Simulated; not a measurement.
NaF in the zincblende structure at its r2SCAN geometry, run at 3 levels of theory. (Calculated; spin-unpolarised; the phase may be known or hypothetical.)

The r2SCAN input:
```yaml
crystal:
  lattice:
    - [0.0, 2.5312613675, 2.5312613675]
    - [2.5312613675, 0.0, 2.5312613675]
    - [2.5312613675, 2.5312613675, 0.0]
  atoms:
    - { symbol: Na, position: [0.0, 0.0, 0.0] }
    - { symbol: F, position: [0.25, 0.25, 0.25] }
kpoints:
  mp_grid: { grid: [8, 8, 8] }
  band_path:
    path:
      - [0.0, 0.0, 0.0]
      - [-0.5, -0.5, 0.0]
      - [-0.375, -0.375, 0.25]
      - [-0.375, 0.0, 0.375]
      - [0.0, 0.0, 0.5]
      - [-0.5, -0.25, 0.25]
      - [-0.072917, 0.0, 0.072917]
    npoints: 1
hamiltonian:
  xc: r2scan
scf:
  occupations: { method: fixed }
  n_extra_bands: 4
output:
  forces: true
  stress: true
  eigenvalues: true
  write_density: true
  write_potential: true
  elf: true
  volumetric_format: npy
```

Main results, then, where recorded, the levels near the gap in eV from the Fermi energy (columns number the bands from 0), one row a point of the path (Γ, X, U, K, L, W, K–Γ (0.81)):
```
Crystal: 2 atoms, lattice volume = 32.437 Å³
Symmetry: 24 space group operations
Space group: F-43m (ITA 216)
```
```
Basis set: ecut = 500 eV, 869 PW (Γ)
k-points: 29 of 512 (time reversal used)
SCF 1 converged in 6 iterations: F = -2301.096954 eV  dr2 = 2.05e-8
Free energy (F): -2301.096954 eV
Fermi energy:    -1.602878 eV
--- Stress (GPa, compression-positive) ---
        0.020158       0.000000       0.000000
        0.000000       0.020158       0.000000
        0.000000       0.000000       0.020158
  P = ⅓ Tr σ = 0.0202 GPa (0.202 kbar)
```
```tsv
band_5	band_6	band_7	band_8	band_9	band_10
0.000	0.000	0.000	6.257	20.514	20.514
-0.750	-0.156	-0.156	10.505	12.763	17.599
-0.588	-0.375	-0.113	10.974	12.777	15.205
-0.588	-0.375	-0.113	10.974	12.777	15.205
-0.819	-0.036	-0.036	10.551	11.769	18.170
-0.474	-0.436	-0.190	11.132	12.862	15.800
-0.131	-0.018	0.000	6.639	18.806	19.413
```

With r2SCAN the valence top lies at K–Γ (0.81 of the way from K) and the conduction bottom at Γ, 6.257 eV higher; the smallest vertical gap, at Γ, is 6.257 eV. Least and direct gap differ so little that the kind isn't settled.

**Question.** In the first input these blocks are replaced (the band path and keys that only write files left aside):
```yaml
kpoints:
  mp_grid: { grid: [6, 6, 6] }
hamiltonian:
  xc: hse06
```
What comes out?

**Answer.**
```
Basis set: ecut = 420 eV, 609 PW (Γ)
k-points: 16 of 216 (time reversal used)
SCF 1 stopped early in 2 iterations: F = -2297.248694 eV  dr2 = 3.98e-5
Exchange kernel: α = 0.2500, screened, ω = 0.2079 Å⁻¹, Wigner–Seitz truncation, v(0) = 1045.6336 eV·Å³, q-mesh 6×6×6
SCF 2 stopped early in 7 iterations: F = -2297.241032 eV  dr2 = 6.64e-7
hybrid outer 1: dexx = +3.420e-3 eV, tail = 8.45e-6 eV
SCF 3 converged in 4 iterations: F = -2297.241070 eV  dr2 = 1.17e-10
hybrid outer 2: dexx = +1.109e-7 eV, tail = 3.69e-9 eV, Δε = 2.60e-3 eV
Free energy (F): -2297.241070 eV
Fermi energy:    -2.666834 eV
--- Stress (GPa, compression-positive) ---
        0.734427       0.000000       0.000000
        0.000000       0.734427       0.000000
        0.000000       0.000000       0.734427
  P = ⅓ Tr σ = 0.7344 GPa (7.344 kbar)
```
```tsv
band_5	band_6	band_7	band_8	band_9	band_10
0.000	0.000	0.000	7.664	21.635	21.635
-0.782	-0.169	-0.169	12.006	14.166	18.663
-0.614	-0.393	-0.124	12.498	14.171	16.454
-0.614	-0.393	-0.124	12.498	14.171	16.454
-0.842	-0.043	-0.043	12.047	13.112	19.407
-0.490	-0.465	-0.201	12.664	14.262	17.022
-0.131	-0.019	0.000	8.046	20.083	20.623
```
The HSE06 gap is direct at Γ: 7.66 eV. The mean pressure is +0.7 GPa (compression positive), so HSE06 would enlarge the cell's volume. (The program warns that its thresholds are loose for a hybrid's stress.)

**Question.** Another run on the same cell gave
```
Basis set: ecut = 420 eV, 609 PW (Γ)
k-points: 16 of 216 (time reversal used)
SCF 1 stopped early in 3 iterations: F = -2278.184543 eV  dr2 = 1.84e-4
SCF 2 stopped early in 6 iterations: F = -2279.473627 eV  dr2 = 1.86e-4
hybrid outer 1: dexx = +2.306e-1 eV, tail = 2.65e-3 eV
SCF 3 stopped early in 5 iterations: F = -2279.477326 eV  dr2 = 1.91e-7
hybrid outer 2: dexx = +1.327e-4 eV, tail = 1.80e-5 eV, Δε = 4.21e-2 eV
SCF 4 converged in 4 iterations: F = -2279.477340 eV  dr2 = 4.58e-9
hybrid outer 3: dexx = +8.470e-7 eV, tail = 1.50e-7 eV, Δε = 3.24e-3 eV
SCF 5 converged in 2 iterations: F = -2279.477340 eV  dr2 = 4.47e-9
hybrid outer 4: dexx = +1.305e-8 eV, tail = 1.59e-8 eV, Δε = 2.04e-4 eV, ΔF = 1.04e-17 eV/Å
Free energy (F): -2279.477340 eV
Fermi energy:    -8.447146 eV
--- Stress (GPa, compression-positive) ---
        0.507052       0.000000       0.000000
        0.000000       0.507052       0.000000
        0.000000       0.000000       0.507052
  P = ⅓ Tr σ = 0.5071 GPa (5.071 kbar)
```
```tsv
band_5	band_6	band_7	band_8	band_9	band_10
0.000	0.000	0.000	16.857	31.562	31.562
-0.794	-0.186	-0.186	21.041	23.601	28.998
-0.628	-0.402	-0.138	21.545	23.567	26.605
-0.628	-0.402	-0.138	21.545	23.567	26.605
-0.840	-0.051	-0.051	21.264	22.706	29.041
-0.511	-0.474	-0.210	21.688	23.643	27.204
-0.118	-0.021	-0.001	17.240	29.678	30.555
```
Which level of theory and mesh gave it?

**Answer.** It is Hartree-Fock, judged by the exchange loop and the size of the gap (a near hybrid could fit too), on 6×6×6; the blocks that differ from the first input, but for the band path:
```yaml
kpoints:
  mp_grid: { grid: [6, 6, 6] }
hamiltonian:
  xc: hf
```
With Hartree-Fock the gap is 16.86 eV and direct, at Γ. At this geometry Hartree-Fock finds +0.5 GPa, compression counted positive: its own equilibrium volume is larger. (The program warns that its thresholds are loose for a hybrid's stress.)

The hybrids run on coarser meshes, which limits their stresses and small splittings of levels.

Totals of different functionals can't be compared.

The meshes of the hybrids are coarse, so their gaps aren't converged to the digits shown.

Timing: 6 timed runs behind this (inputs of 2 atoms) took 0.95 to 19 s of wall time each (median 5.4 s), on 2 threads (processor not recorded). For example: r2SCAN single point, 1.8 s; r2SCAN relaxation, 5.5 s; HSE06 single point, 16 s. Launch command: `dft run input.yaml --threads 2 --pin off --max-ram 2211MiB --backend cpu --events-out ev --progress --plain --runs-dir out`. This isn't a like-for-like benchmark. The program was a development build.
